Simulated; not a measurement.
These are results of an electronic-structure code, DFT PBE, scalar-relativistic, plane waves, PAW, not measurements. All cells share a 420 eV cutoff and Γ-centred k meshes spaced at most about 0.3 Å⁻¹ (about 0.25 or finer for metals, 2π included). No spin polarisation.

Each guess is relaxed in cell and atoms at zero pressure, on a coarse mesh first where it starts far from rest and then on a converged one. The steps can't lower the symmetry of the start, but it can rise. Energies are static (0 K, no zero-point motion).

Two unrelaxed guesses for Ga4SeS:

A.

Space group F-43m (No. 216). a = 8.067 Å, b = 8.067 Å, c = 8.067 Å, α = 90.00°, β = 90.00°, γ = 90.00°
```json
{"atom": "Ga", "site": "16e", "symmetry": ".3m", "x": "0.8756", "y": "0.3756", "z": "0.1244"}
{"atom": "Se", "site": "4a", "symmetry": "-43m", "x": "0.0000", "y": "0.0000", "z": "0.0000"}
{"atom": "S", "site": "4c", "symmetry": "-43m", "x": "0.2500", "y": "0.2500", "z": "0.2500"}
```

B.

Space group F-43m (No. 216). a = 7.745 Å, b = 7.745 Å, c = 7.745 Å, α = 90.00°, β = 90.00°, γ = 90.00°
```tsv
atom	site	symmetry	x	y	z
Ga	16e	.3m	0.8753	0.3753	0.1247
Se	4c	-43m	0.2500	0.2500	0.2500
S	4a	-43m	0.0000	0.0000	0.0000
```

Problem. Where do they end, and which end is lower?

Solution. Both fall into one structure. A: F-43m at 21.9 Å³/atom → F-43m at 20.6 Å³/atom; B: F-43m at 19.4 Å³/atom → F-43m at 20.6 Å³/atom. Conventional cell: a = 7.908 Å. Ga has 6 Ga at 2.79–2.80 Å, 3 S at 3.28 Å and 3 Se at 3.28 Å; Se is surrounded by 12 Ga at 3.28 Å and 4 S at 3.42 Å; S has 12 Ga at 3.28 Å and 4 Se at 3.42 Å (long contacts).

```cif
data_structure
_symmetry_space_group_name_H-M 'F-43m'
_symmetry_Int_Tables_number 216
_cell_length_a 7.9081
_cell_length_b 7.9081
_cell_length_c 7.9081
_cell_angle_alpha 90.000
_cell_angle_beta 90.000
_cell_angle_gamma 90.000
_cell_volume 494.55
loop_
_atom_site_label
_atom_site_type_symbol
_atom_site_symmetry_multiplicity
_atom_site_Wyckoff_symbol
_atom_site_fract_x
_atom_site_fract_y
_atom_site_fract_z
_atom_site_occupancy
Ga1 Ga 16 e 0.87489 0.37489 0.87489 1
Se1 Se 4 d 0.25000 0.25000 0.75000 1
S1 S 4 a 0.00000 0.00000 0.00000 1
```

Ends held by symmetry can be saddle points. This end isn't the lowest form computed: that has space group P4/mmm (No. 123) and lies 174 meV/atom below it. Even the lowest of the cells shown lies +0.18 eV/atom against the elements. Some types were kept out of the candidates beforehand, so the set may lack a known form.
